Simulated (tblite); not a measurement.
Settings test, tblite on GePbS2

Simulated with tblite 0.8.0. This is a test of settings. The cell was built from a prototype and was relaxed with r2SCAN in plane waves (unnamed code). It may be hypothetical. All runs are without spin polarisation.

The symmetry is R-3m (No. 166, trigonal); conventional cell a = 4.009 Å, c = 19.876 Å, 23.06 Å³ an atom. Ge is surrounded by 6 S at 2.75 Å; Pb is surrounded by 6 S at 2.95 Å; S is surrounded by 3 Ge at 2.75 Å and 3 Pb at 2.95 Å.

The base run uses GFN2-xTB on a cluster of 108 atoms.

```python
import json
from ase import Atoms
from ase.build import make_supercell
from ase.units import Bohr, GPa, Hartree
from tblite.interface import Calculator

atoms = Atoms(['Ge', 'Pb', 'S', 'S'],
              cell=[[2.00469707, 1.15741239, 6.62524225], [-2.00469707, 1.15741239, 6.62524225], [0.0, -2.31482478, 6.62524225]],
              scaled_positions=[[1.0, 0.0, 0.0], [0.5, 0.5, 0.5], [0.258941423, 0.258941423, 0.258941423], [0.741058577, 0.741058577, 0.741058577]],
              pbc=True)
cluster = make_supercell(atoms, [[3, -3, 0], [0, 3, -3], [1, 1, 1]])
calc = Calculator('GFN2-xTB', cluster.numbers, cluster.positions / Bohr, lattice=cluster.cell[:] / Bohr, periodic=cluster.pbc)
calc.set('temperature', 0.02 / Hartree)
calc.set('max-iter', 150)
res = calc.singlepoint()
levels = res.get('orbital-energies') * Hartree
nv = round(res.get('orbital-occupations').sum() / 2)
cells = len(cluster) // len(atoms)
out = {'energy_per_cell': res.get('energy') * Hartree / cells, 'homo': levels[nv - 1], 'lumo': levels[nv],
       'stress': (-res.get('virial') * Hartree / cluster.get_volume() / GPa).tolist(), 'charges': res.get('charges')[:len(atoms)].tolist(), 'electrons': 2 * nv / cells}
json.dump(out, open('results.json', 'w'))
for key, value in out.items():
    print(key, value)
```

Command: `python run.py`. It took 10 s on 1 thread of Arm Neoverse V2, with other jobs on the host, peak memory 0.19 GiB.

It converged with a gap of 1.69 eV and a pressure of -1.39 GPa (positive in compression). xTB was fitted to molecules, so gaps, charges and pressures of solids can be far off.

Each further run moved one setting: temperature (electronic temperature in eV); mixer-damping (damping of the charge mixer); max-iter (limit on cycles); cluster (size of the cluster in conventional cells). Changes are from the base run, which isn't itself converged in every setting; energies of another Hamiltonian, functional, basis or charge aren't compared, and those at a high electronic temperature are mostly its entropy term.

```json
{"setting": "temperature = 0.001", "how it ended": "converged", "gap change (eV)": "0.00", "energy change (meV/atom)": "0.0", "pressure change (GPa)": "0.00", "time (s)": "10"}
{"setting": "mixer-damping = 0.7", "how it ended": "converged", "gap change (eV)": "0.00", "energy change (meV/atom)": "0.0", "pressure change (GPa)": "0.00", "time (s)": "12"}
{"setting": "temperature = 0.1", "how it ended": "converged", "gap change (eV)": "0.00", "energy change (meV/atom)": "0.0", "pressure change (GPa)": "0.00", "time (s)": "11"}
{"setting": "max-iter = 2 (poor on purpose)", "how it ended": "not converged", "gap change (eV)": "–", "energy change (meV/atom)": "–", "pressure change (GPa)": "–", "time (s)": "7.5"}
{"setting": "cluster = 1x1x1 (poor on purpose)", "how it ended": "converged", "gap change (eV)": "-0.97", "energy change (meV/atom)": "2215.4", "pressure change (GPa)": "32.26", "time (s)": "1.5"}
```

temperature = 0.001 changes nothing that matters here. mixer-damping = 0.7 changes nothing that matters here. temperature = 0.1 changes nothing that matters here. With max-iter = 2 the cycle ended unconverged.

The end of the log, shortened, for max-iter = 2:

```
------------------------------------------------------------
  cycle        total energy    energy error   density error
------------------------------------------------------------
      1     -293.6595238696  -2.9396418E+02   3.4316414E-01
      2     -291.6522829491   2.0072409E+00   3.0520605E-01
------------------------------------------------------------
 total:                                   6.742 sec
tblite.exceptions.TBLiteRuntimeError: SCF not converged in 2 cycles
```

Spin-orbit coupling is left out; in compounds of Pb, Bi, Tl or Hg it can lower a gap by up to about 1 eV, split its edges or invert the bands.
